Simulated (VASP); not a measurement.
# MgO2: single point with PBEsol

MgO2:

```
CELL_PARAMETERS angstrom
-1.99624 1.99624 2.36193
1.99624 -1.99624 2.36193
1.99624 1.99624 -2.36193
ATOMIC_POSITIONS crystal
Mg 0.25000 0.25000 0.00000
Mg 0.75000 0.75000 0.00000
O 0.62358 0.12358 0.74716
O 0.37642 0.87642 0.25284
O 0.12358 0.37642 0.50000
O 0.87642 0.62358 0.50000
```

The cell was built by a generator and needn't be a form met in nature.

The cell isn't the ideal one: cell and atoms relaxed at 93.5 GPa.

```json
{
  "Program": "VASP 6.6.1",
  "Task": "single point",
  "Functional": "PBEsol",
  "Potentials or basis": "VASP PAW PBE potentials, release 64 (Mg, O)",
  "Cutoff": "520 eV",
  "k mesh": "8 × 8 × 8",
  "Occupations": "gaussian, width 0.01 eV",
  "Spin": "no spin polarisation"
}
```

* Pressure: 94.8 GPa
* Largest force: 0.276 eV/Å
* Band gap on the k mesh: 3.80 eV, indirect (least direct gap 4.81 eV)

Forces in eV/Å, atoms in the order of the input:
```
Mg   0.000  0.000  0.000
Mg   0.000  0.000  0.000
O    0.195  0.195  0.000
O   -0.195 -0.195  0.000
O   -0.195  0.195  0.000
O    0.195 -0.195  0.000
```

Stress tensor (GPa, compression positive):
```
95.17  0.00  0.00
 0.00 95.17  0.00
 0.00  0.00 93.95
```

Levels at points of the mesh, in eV from the valence-band top:
| k point | band 12 | band 13 | band 14 | band 15 | band 16 | band 17 |
| --- | --- | --- | --- | --- | --- | --- |
| (0.00, 0.00, 0.00) | -3.97 | -3.97 | -0.54 | 5.28 | 5.28 | 8.09 |
| (0.50, 0.00, 0.00) | -2.91 | -2.43 | -2.43 | 3.91 | 3.91 | 10.85 |
| (0.50, 0.50, 0.00) | -2.90 | -2.62 | -1.65 | 4.57 | 5.00 | 10.39 |
| (0.50, 0.50, 0.50) | -1.69 | -1.69 | 0.00 | 5.04 | 5.04 | 11.85 |

Wall time 51 s on 1 thread of Intel(R) Xeon(R) Platinum 8488C (Sapphire Rapids) (shared host), peak memory 0.18 GiB.

Caveat: the pressure on the cell as given is tens of GPa; the PAW data sets were made with another functional, which shifts forces and pressure a little. A k mesh can miss the band edges.
